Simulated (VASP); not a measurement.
# MoS₂: options of its dispersion term

MoS₂, R3m (no. 160), 3 atoms in the cell. PBE with TS; PAW potentials Mo_sv, S (PBE set). VASP 6.6.1.

Wanted: energy within 2 meV/atom; pressure within 0.1 GPa.

POSCAR:
```
MoS2
1.0
    1.5800000000      0.9122134253      6.1500000000
   -1.5800000000      0.9122134253      6.1500000000
    0.0000000000     -1.8244268506      6.1500000000
Mo S
1 2
Direct
    0.0000000000      0.0000000000      0.0000000000
    0.4170000000      0.4170000000      0.4170000000
    0.2500000000      0.2500000000      0.2500000000
```

## Inputs of the Tkatchenko-Scheffler term

| Inputs of the Tkatchenko-Scheffler term | Energy less reference (meV/atom) | Pressure (GPa) | SCF iterations | Time (s) |
|---|---|---|---|---|
| default | 0.0 | 1.93 | 15 | 107 |
| VDW_RADIUS = 15 | 6.4 | 2.05 | 15 | 103 |
| VDW_RADIUS = 100 | -0.2 | 1.93 | 15 | 105 |
| VDW_SR = 0.9 | -41.0 | 1.68 | 15 | 101 |
| VDW_D = 15.0 | -25.2 | 1.81 | 15 | 104 |

Chosen: default; no other choice that stays within half of the tolerance saves 30 % of the time.

## The input

INCAR:
```
SYSTEM = MoS2
  PREC = Accurate
  ENCUT = 520
  EDIFF = 1E-7
  ISMEAR = 0
  SIGMA = 0.02
  LREAL = .FALSE.
  LASPH = .TRUE.
  ALGO = Normal
  NELM = 100
  ISIF = 2
  LWAVE = .FALSE.
  LCHARG = .FALSE.
  IVDW = 2
```

KPOINTS:
```
k-points
0
Gamma
  7 7 7
```

Commands:
```
cat potpaw_PBE.64/Mo_sv/POTCAR potpaw_PBE.64/S/POTCAR > POTCAR
mpirun -np 1 vasp_std > vasp.out
```

Limits: the k mesh, the cutoff and the smearing weren't tested, and some of these options change the model, not its accuracy.

The chosen input took VASP 6.6.1 107 s on 1 core (Intel Xeon Platinum 8488C (Sapphire Rapids)), a shared host.
